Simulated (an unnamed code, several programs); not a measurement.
MgZnTe2 as one 4-atom ordering (R-3m) on the rocksalt lattice, relaxed with PBE in the unnamed code (plane waves, PAW): space group R-3m (No. 166), trigonal; conventional cell a = 4.151 Å, c = 20.506 Å, 25.50 Å³ an atom. Around Mg lie 6 Te at 2.98 Å; around Zn lie 6 Te at 2.90 Å; around Te lie 3 Zn at 2.90 Å and 3 Mg at 2.98 Å. The cell was then scaled with its shape and fractional coordinates held, which makes it stiffer than a relaxed compression. All values are calculated for a non-magnetic cell, which may be hypothetical.

| V (Å³/atom) | E (meV/atom) |
| --- | --- |
| 23.975 | 15.73 |
| 25.505 | 0.00 |
| 26.270 | 3.36 |
| 27.035 | 12.68 |

(1) Pass a cubic E = c₀ + c₁u + c₂u² + c₃u³, with u = V − 25.696 Å³, through these points.

(2) Where is the minimum, and what bulk modulus follows?

(3) Predict the energy and the pressure at the withheld volume, 24.740 Å³.

Results:

(1) c₀ = 0.22, c₁ = +2.270, c₂ = 5.824, c₃ = -0.4253 (meV and Å³).

(2) dE/du = 0 at u = -0.191, so V₀ = 25.51 Å³. B = V₀ d²E/dV² = 25.51 × (2c₂ + 6c₃u) = 25.51 × 12.136 = 310 meV/Å³, and 1 meV/Å³ is 0.16022 GPa: 50 GPa. A third-order Birch-Murnaghan fit to all five points gives 25.50 Å³ and 49 GPa.

(3) With u = -0.956: E ≈ 3.74 meV and P = −dE/dV ≈ +1.61 GPa. The run gives 3.70 meV and, from its stress, +1.60 GPa.

Time and hardware: 5 of the runs behind this (PBE single point; inputs of 4 atoms) took 2.3 to 3 s of wall time each (median 2.5 s), on 2 threads of Arm Neoverse V2. Launch command: `dft run input.yaml --threads 2 --pin off --max-ram 2764MiB --backend cpu --events-out ev --progress --plain --runs-dir out`. The hosts were shared, so the times are rough. The unnamed code was a development build.
